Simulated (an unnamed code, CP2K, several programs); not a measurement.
Energy against volume for NaMgF3 in the cubic perovskite structure, at fixed shape and fractional coordinates, computed by several methods (PBE and r2SCAN, where shown, with plane waves in the unnamed code); the cell shown is that of r2SCAN. Space group Pm-3m (No. 221), cubic; conventional cell a = 3.887 Å, 11.74 Å³ an atom. Around Na lie 12 F at 2.75 Å; around Mg lie 6 F at 1.94 Å; around F lie 2 Mg at 1.94 Å and 4 Na at 2.75 Å. (Calculated; spin-unpolarised; the phase may be known or hypothetical.) Energies count from each curve's lowest point; fits are third-order Birch-Murnaghan.

```cif
data_structure
_symmetry_space_group_name_H-M 'Pm-3m'
_symmetry_Int_Tables_number 221
_cell_length_a 3.8869
_cell_length_b 3.8869
_cell_length_c 3.8869
_cell_angle_alpha 90.000
_cell_angle_beta 90.000
_cell_angle_gamma 90.000
_cell_volume 58.72
loop_
_atom_site_label
_atom_site_type_symbol
_atom_site_symmetry_multiplicity
_atom_site_Wyckoff_symbol
_atom_site_fract_x
_atom_site_fract_y
_atom_site_fract_z
_atom_site_occupancy
Na1 Na 1 a 0.00000 0.00000 0.00000 1
Mg1 Mg 1 b 0.50000 0.50000 0.50000 1
F1 F 3 c 0.50000 0.50000 0.00000 1
```

PBE/SZV (CP2K), on the shape of the cell shown:
```tsv
V (Å³/atom)	E (meV/atom)
10.335	145.40
11.040	67.20
11.745	20.44
12.449	0.00
13.154	6.49
```
The points scatter about a smooth fit, so no fit is quoted.

r2SCAN, on the shape of its own relaxed cell:
```
V (Å³/atom)  E (meV/atom)
     11.040         11.79
     11.392          2.81
     11.745          0.00
     12.097          2.42
     12.449          9.30
```
V₀ = 11.75 Å³ an atom and B₀ = 79 GPa.

Q: PBE, on the shape of its own relaxed cell, gives
```csv
V (Å³/atom),E (meV/atom)
11.630,10.85
12.001,2.58
12.372,0.00
12.743,2.25
13.115,8.62
```
What equilibrium volume and bulk modulus follow?

A: V₀ = 12.38 Å³ an atom and B₀ = 69 GPa.

PBE/DZVP (CP2K), on the shape of the cell shown:
```csv
V (Å³/atom),E (meV/atom)
10.335,120.10
11.040,53.01
11.745,14.39
12.449,0.00
13.154,11.13
```
The points scatter about a smooth fit, so no fit is quoted.

light PBE (260 eV, its own mesh), on the shape of the cell shown:
```
V (Å³/atom)  E (meV/atom)
     10.805         28.91
     11.275          0.00
     11.745         14.04
     12.214          7.39
     12.684         36.47
     13.154         23.55
```
The points scatter about a smooth fit, as a low cutoff and a light mesh can make them, so no fit is quoted.

Wall times with 5 atoms in the input, where recorded: PBE single point in the unnamed code (11 runs), 0.45 to 1.1 s each; r2SCAN single point in the unnamed code (5 runs), 2.9 to 3.6 s each. They ran on 2 threads of Arm Neoverse V1. The hosts were shared, and the unnamed code was a development build.
